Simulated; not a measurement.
# CdI2: a single-point run

The task is a single-point run on CdI2. The structure is shown as the input types it. The cell is built on a prototype (CdCl2 type) and needn't be the phase found in nature.

Program: an electronic-structure code. Level of theory: density functional or hybrid calculation with the settings of its input, plane waves (as first typed). These are calculated values, not measurements.

2 further runs of the same task are left out: 2 that didn't finish.

### Step 1. The system as given

Symmetry: R-3m, No. 166, trigonal system. Conventional cell: a = 4.251 Å, b = 4.251 Å, c = 20.679 Å, α = 90.00°, β = 90.00°, γ = 120.00°. Cd (site symmetry -3m) has 6 I at 2.99 Å as nearest neighbours. Around I (site symmetry 3m) lie 3 Cd at 2.99 Å.

Coordinates:

```
Cd I
1.0
     2.12527    1.22703    6.89297
    -2.12527    1.22703    6.89297
     0.00000   -2.45405    6.89297
Cd I
1 2
Direct
  0.00000 0.00000 0.00000
  0.25034 0.25034 0.25034
  0.74966 0.74966 0.74966
```

### Step 2. The run

input.yaml

```yaml
crystal:
  lattice:
    - [2.1252724251, 1.2270266067, 6.89296625]
    - [-2.1252724251, 1.2270266067, 6.89296625]
    - [0.0, -2.4540532135, 6.89296625]
  atoms:
    - { symbol: Cd, position: [0.0, 0.0, 0.0] }
    - { symbol: I, position: [0.2503362988, 0.2503362988, 0.2503362988] }
    - { symbol: I, position: [0.7496637012, 0.7496637012, 0.7496637012] }
kpoints:
  mp_grid: { grid: [6, 6, 6] }
hamiltonian:
  xc: pbe
scf:
  occupations: { method: fixed }
  n_extra_bands: 4
  convergence: { dr2_threshold: 1.0 }
  max_iter: 52
output:
  forces: true
  stress: true
  eigenvalues: true
```

Run with:

```
dft run input.yaml --threads 4 --pin off --max-ram 3686MiB --backend cpu --events-out ev --progress --plain --runs-dir out
```

What happens when this is run?

The run converged and reported no error, with warnings (force scf threshold loose, stress scf threshold loose). Its log warns: «scf.convergence.dr2_threshold = 1e0 eV is looser than this run's default, which is 1e-7 eV or tighter. The error in the forces grows as the threshold's square root ...»

The threshold asked is loose, but the program put off the close and ended at dr2 = 3.1e-8, so little accuracy was lost here.

To check: delete scf.convergence.dr2_threshold (the default then holds).

Cost: of two timed runs behind this (inputs of 3 atoms), the shorter needed 3.4 s of wall time and the longer 4.5 s, on 4 threads of Arm Neoverse N1. Of these: PBE single point, 4.5 s. The hosts were shared, and the program was a development build.
